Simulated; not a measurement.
**La4Y2O9 (B-type sites, C2/m): the band gap by level of theory**

All numbers come from an electronic-structure code. Note: simulated data, non-magnetic, for a generated structure that need not be the stable one.

The cell is a 15-atom cell of La4Y2O9 built on the B-type structure (relaxed group C2/m); cell and atoms were relaxed with r2SCAN. It is monoclinic, C2/m (No. 12); conventional cell a = 13.729 Å, b = 3.853 Å, c = 8.983 Å, β = 103.1°, 15.42 Å³ an atom. Y has 7 O at 2.22–2.69 Å; La has 7 O at 2.34–2.83 Å; La has 7 O at 2.35–2.73 Å; O has 3 Y at 2.43–2.69 Å and 3 La at 2.68–2.83 Å; O has 4 La at 2.35–2.43 Å; O has 2 Y at 2.25 Å and 2 La at 2.36–2.39 Å; O has 2 Y at 2.22–2.43 Å and 2 La at 2.34 Å; O has 6 La at 2.67–2.73 Å.

```
CELL_PARAMETERS angstrom
6.86098 -1.92634 -0.22069
6.86098 1.92634 -0.22069
-1.75955 0.00000 8.80872
ATOMIC_POSITIONS crystal
Y 0.63974 0.63974 0.53409
Y 0.36026 0.36026 0.46591
La 0.02159 0.02159 0.80441
La 0.69670 0.69670 0.14868
La 0.30330 0.30330 0.85132
La 0.97841 0.97841 0.19559
O 0.18240 0.18240 0.34981
O 0.82769 0.82769 0.00601
O 0.84913 0.84913 0.33472
O 0.50298 0.50298 0.34733
O 0.49702 0.49702 0.65267
O 0.50000 0.50000 0.00000
O 0.17231 0.17231 0.99399
O 0.15087 0.15087 0.66528
O 0.81760 0.81760 0.65019
```

On this one geometry the levels give:

| level | k mesh | gap (eV) | kind | edges | least direct gap (eV) |
| --- | --- | --- | --- | --- | --- |
| PBE | 8×8×4 | 3.83 | indirect | D₂–A (0.05) → C₂–Y₂ (0.30) | 3.96 |
| PBE+SOC | 8×8×4 | 3.81 | indirect | (1/4, -0.255, -1/2) → C₂–Y₂ (0.25) | 3.95 |
| r2SCAN | 8×8×4 | 4.21 | indirect | (1/4, -0.255, -1/2) → C₂–Y₂ (0.25) | 4.37 |
| HSE06 | 4×4×2 | 5.28 | indirect | (1/4, -0.255, -1/2) → C₂–Y₂ (0.25) | 5.46 |
| PBE0 | 4×4×2 | 6.03 | indirect | (1/4, -0.255, -1/2) → C₂–Y₂ (0.25) | 6.20 |

PBE: smearing of 0.02 eV; the others have fixed occupations.
Wave cutoffs: 420 eV, 500 eV (r2SCAN).
Points off the special ones are mesh points or PBE's searched band edges, reused at the other levels.

The HSE06 gap is indirect, 5.28 eV (k = (1/4, -0.255, -1/2) to C₂–Y₂ (0.25 of the way from C₂)), below the direct gap of 5.46 eV at C₂–Y₂ (0.25 of the way from C₂). Spin-orbit coupling changes the PBE gap by -0.02 eV, to 3.81 eV.

r2SCAN covers 26 % of the step from PBE to HSE06. For gaps to 0.1 eV, spin-orbit coupling (up to 0.02 eV here) can be left out. Among these functionals the gap stays indirect.

Only the levels marked +SOC include spin-orbit coupling.

Coordinates of k points refer to the reciprocal vectors of the primitive cell of the runs.

The meshes of the hybrids are coarse, so their gaps aren't converged to the digits shown.

Run times: 7 timed runs behind this (inputs of 15 atoms) took 10 s to 5.4 min of wall time each (median 38 s), on one NVIDIA H100 GPU, with 2 threads of AMD EPYC 7R13 (Zen 3). Among them: r2SCAN single point, 10 s; PBE band structure, 19 s; r2SCAN relaxation, 38 s; HSE06 single point, 2.2 min; PBE0 single point, 2.3 min; PBE relaxation, 5.4 min. This isn't a like-for-like benchmark. The hosts were shared, and the program was a development build.
